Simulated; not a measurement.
**LaNbO4 (scheelite): a single-point run**

Aim: a sound single-point run of LaNbO4 (scheelite). The structure is shown as the input types it.

Computed with an electronic-structure code (Kohn-Sham DFT, with the functional, basis and potentials that each input names (as first typed), unless a step's input says otherwise).

1 further run of the same task is left out (it didn't finish).

## Step 1: Starting point

Symmetry: I4_1/a, No. 88, tetragonal system. The conventional cell has a = 5.432 Å, b = 5.432 Å, c = 11.740 Å, α = 90.00°, β = 90.00°, γ = 90.00°. Around Nb (site symmetry -4) lie 4 O at 1.88 Å. Around La (site symmetry -4) lie 8 O at 2.52 to 2.53 Å. Around O (site symmetry 1) lie 1 Nb at 1.88 Å and 2 La at 2.52 to 2.53 Å.

Structure file:

```
CELL_PARAMETERS angstrom
-2.71610 2.71610 5.86998
2.71610 -2.71610 5.86998
2.71610 2.71610 -5.86998
ATOMIC_POSITIONS crystal
Nb 0.25000 0.75000 0.50000
Nb 0.50000 0.50000 0.00000
La 0.75000 0.25000 0.50000
La 0.00000 0.00000 0.00000
O 0.08928 0.99315 0.41242
O 0.58073 0.67685 0.58758
O 0.74315 0.83073 0.40388
O 0.42685 0.33928 0.59612
O 0.66072 0.25685 0.08758
O 0.16927 0.57315 0.91242
O 0.00685 0.41927 0.09612
O 0.32315 0.91072 0.90388
```

## Step 2: Running it

input.yaml reads:

```yaml
crystal:
  lattice:
    - [-2.7161015597, 2.7161015597, 5.8699776573]
    - [2.7161015597, -2.7161015597, 5.8699776573]
    - [2.7161015597, 2.7161015597, -5.8699776573]
  atoms:
    - { symbol: Nb, position: [0.25, 0.75, 0.5] }
    - { symbol: Nb, position: [0.5, 0.5, 0.0] }
    - { symbol: La, position: [0.75, 0.25, 0.5] }
    - { symbol: La, position: [0.0, 0.0, 0.0] }
    - { symbol: O, position: [0.089275829325, 0.99315084805, 0.412423454625] }
    - { symbol: O, position: [0.580727393425, 0.6768523747, 0.587576545375] }
    - { symbol: O, position: [0.74315084805, 0.830727393425, 0.403875018725] }
    - { symbol: O, position: [0.4268523747, 0.339275829325, 0.596124981275] }
    - { symbol: O, position: [0.660724170675, 0.25684915195, 0.087576545375] }
    - { symbol: O, position: [0.169272606575, 0.5731476253, 0.912423454625] }
    - { symbol: O, position: [0.00684915195, 0.419272606575, 0.096124981275] }
    - { symbol: O, position: [0.3231476253, 0.910724170675, 0.903875018725] }
basis:
  ecutwfc: 420
  ecutrho_ratio: 4
kpoints:
  mp_grid: { grid: [6, 6, 6] }
hamiltonian:
  xc: pbe
  hubbard: { sites: [{ species: La, l: f, u_eff: 40.0 }] }
scf:
  occupations: { method: gaussian, width: 0.05 }
  max_iter: 80
output:
  forces: true
  stress: true
```

Started as:

```
dft run input.yaml --threads 4 --pin off --max-ram 8192MiB --backend cpu --events-out ev --progress --plain --runs-dir out
```

Q: Will this input give a usable result? If not, why, and what should change?

The run converged and reported no error. Convergence says nothing about whether the input makes sense.

Look at the input: hamiltonian.hubbard.sites is [{species: La, l: f, u_eff: 40.0}]. The U is far outside the few eV that correlated shells need; it reshapes the shell's occupations.

The test: delete hamiltonian.hubbard.sites.

Timing: of two timed runs behind this (inputs of 12 atoms), the shorter took 10 s of wall time and the longer 42 s, on 4 threads of Arm Neoverse V1. Of these: PBE single point, 42 s. The hosts were shared with other jobs. The program was a development build.
